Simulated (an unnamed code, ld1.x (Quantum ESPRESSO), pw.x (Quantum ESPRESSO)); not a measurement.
## Mg (Z = 12): does the PAW potential hold in the solid?

ld1.x (Quantum ESPRESSO) 7.5 input, shortened:

```
&input
   title='Mg', zed=12., rel=1, dft='PBESOL', iswitch=3,
   config='[Ne] 3s2 3p0 3d-2'
 /
 &inputp
   pseudotype=3, lpaw=.true., tm=.true., lloc=-2, rcloc=1.80,
   nlcc=.true., new_core_ps=.true., rcore=1.20,
   which_augfun='PSQ', rmatch_augfun_nc=.true.
 /
6
3S  1  0   2.00   0.00  1.90  2.45  0.0
3S  1  0   0.00   1.85  1.90  2.45  0.0
3P  2  1   0.00   0.00  1.90  2.25  0.0
3P  2  1   0.00   1.15  1.90  2.25  0.0
3D  3  2  -2.00   0.05  1.75  2.20  0.0
3D  3  2  -2.00   1.75  1.75  2.20  0.0
 &test
   configts(1)='3s2 3p0'
 /
```

Atomic tests: cutoffs needed: 6 Ry and 6 Ry (the cutoffs (Ry, on a coarse ladder) from which the occupation-weighted sum of valence levels, in a spherical-Bessel basis at the reference potential, stays within 10 and 1 mRy of its value at 400 Ry); ghost test: no extra level below or beside the all-electron valence levels (s, p, d, f tested) (spherical-Bessel basis up to 400 Ry, 20 bohr box); largest excitation error: -18 meV (all-electron minus pseudo) for 3s0 3p1, out of 5 test configurations.

Crystal test: diamond Mg in pw.x 7.5, no spin, 8³ k-points, Fermi–Dirac smearing 0.01 Ry, cutoffs 40/320 Ry. The reference is all-electron LAPW (unnamed code) with the same functional, mesh and smearing; V0 and B0 come from Birch–Murnaghan fits to the pressures at five volumes. Errors are pseudo minus all-electron; Δ is the rms difference of the E(V) curves that follow from these fits, minima aligned, over ±6 % about the mean V0. Mesh and smearing are coarse, so the numbers serve the comparison and aren't converged zero-temperature values; the lattice is a test structure that the element need not adopt.

```json
{"V (Å³/atom)": "37.049", "P all-electron (GPa)": "0.66", "P pseudo (GPa)": "0.68"}
{"V (Å³/atom)": "38.024", "P all-electron (GPa)": "0.30", "P pseudo (GPa)": "0.32"}
{"V (Å³/atom)": "38.999", "P all-electron (GPa)": "-0.01", "P pseudo (GPa)": "-0.00"}
{"V (Å³/atom)": "39.974", "P all-electron (GPa)": "-0.29", "P pseudo (GPa)": "-0.28"}
{"V (Å³/atom)": "40.949", "P all-electron (GPa)": "-0.54", "P pseudo (GPa)": "-0.53"}
```

All-electron: a0 = 6.780 Å (V0 = 38.96 Å³/atom), B0 = 11.9 GPa.

Pseudopotential: mean pressure error (GPa): +0.01; a0 (Å): 6.782; a0 error (%): +0.03; B0 error (%): +0.7; Δ (meV/atom): 0.1.

Q: At the middle volume, how do free energy and pressure move when the wave cutoff is lowered (ecutrho held at 320 Ry)?

A:

```json
{"cutoff (Ry)": "18", "shift of F (meV/atom)": "+0.4", "shift of P (GPa)": "-0.00"}
{"cutoff (Ry)": "24", "shift of F (meV/atom)": "+0.1", "shift of P (GPa)": "+0.00"}
{"cutoff (Ry)": "32", "shift of F (meV/atom)": "+0.0", "shift of P (GPa)": "+0.00"}
```

Input at the middle volume:

```
&control
  calculation='scf', prefix='x', pseudo_dir='./', outdir='./tmp', tstress=.true., disk_io='low'
/
&system
  ibrav=0, nat=2, ntyp=1, ecutwfc=40, ecutrho=320, nbnd=9,
  occupations='smearing', smearing='fd', degauss=0.01
/
&electrons
  conv_thr=1e-09, mixing_beta=0.4, electron_maxstep=70
/
ATOMIC_SPECIES
Mg 1.0 Mg.UPF
CELL_PARAMETERS angstrom
  0.00000000 3.39118246 3.39118246
  3.39118246 0.00000000 3.39118246
  3.39118246 3.39118246 0.00000000
ATOMIC_POSITIONS crystal
Mg 0.0000 0.0000 0.0000
Mg 0.2500 0.2500 0.2500
K_POINTS automatic
8 8 8 0 0 0
```

```bash
pw.x < Mg.scf.in > Mg.scf.out
```

Lines of the output:

```
Message from routine setup:
     using ibrav=0 with symmetry is DISCOURAGED, use correct ibrav instead
     lattice parameter (alat)  =       9.0629  a.u.
     unit-cell volume          =     526.3566 (a.u.)^3
     number of electrons       =         4.00
     number of Kohn-Sham states=            9
     kinetic-energy cutoff     =      40.0000  Ry
     charge density cutoff     =     320.0000  Ry
     scf convergence threshold =      1.0E-09
     Exchange-correlation= SLA  PW   PSX  PSC
     number of k points=    29  Fermi-Dirac smearing, width (Ry)=  0.0100
     iteration #  1     ecut=    40.00 Ry     beta= 0.40
     total energy              =     -65.32030277 Ry
     estimated scf accuracy    <       0.00360860 Ry
     iteration #  2     ecut=    40.00 Ry     beta= 0.40
     total energy              =     -65.32023434 Ry
     estimated scf accuracy    <       0.00110619 Ry
     iteration #  3     ecut=    40.00 Ry     beta= 0.40
     total energy              =     -65.32029934 Ry
     estimated scf accuracy    <       0.00002068 Ry
     iteration #  4     ecut=    40.00 Ry     beta= 0.40
     total energy              =     -65.32030054 Ry
     estimated scf accuracy    <       0.00000021 Ry
     iteration #  5     ecut=    40.00 Ry     beta= 0.40
     total energy              =     -65.32030061 Ry
     estimated scf accuracy    <          3.4E-09 Ry
     iteration #  6     ecut=    40.00 Ry     beta= 0.40
     total energy              =     -65.32030061 Ry
     estimated scf accuracy    <          1.4E-09 Ry
     iteration #  7     ecut=    40.00 Ry     beta= 0.40
     the Fermi energy is     0.7342 ev
!    total energy              =     -65.32030061 Ry
     estimated scf accuracy    <          1.1E-11 Ry
     smearing contrib. (-TS)   =      -0.00554091 Ry
     The total energy is F=E-TS. E is the sum of the following terms:
     one-electron contribution =       1.73578180 Ry
     hartree contribution      =       0.10888079 Ry
     xc contribution           =     -19.22110784 Ry
     ewald contribution        =      -3.36233252 Ry
     one-center paw contrib.   =     -44.57598193 Ry
     convergence has been achieved in   7 iterations
          total   stress  (Ry/bohr**3)                   (kbar)     P=       -0.01
```

The run at the middle volume (29 k-points, 7 iterations) took about 27 s on one core of a shared host (Intel(R) Xeon(R) Platinum 8375C CPU @ 2.90GHz, 64 threads, 248 GiB, load 41).
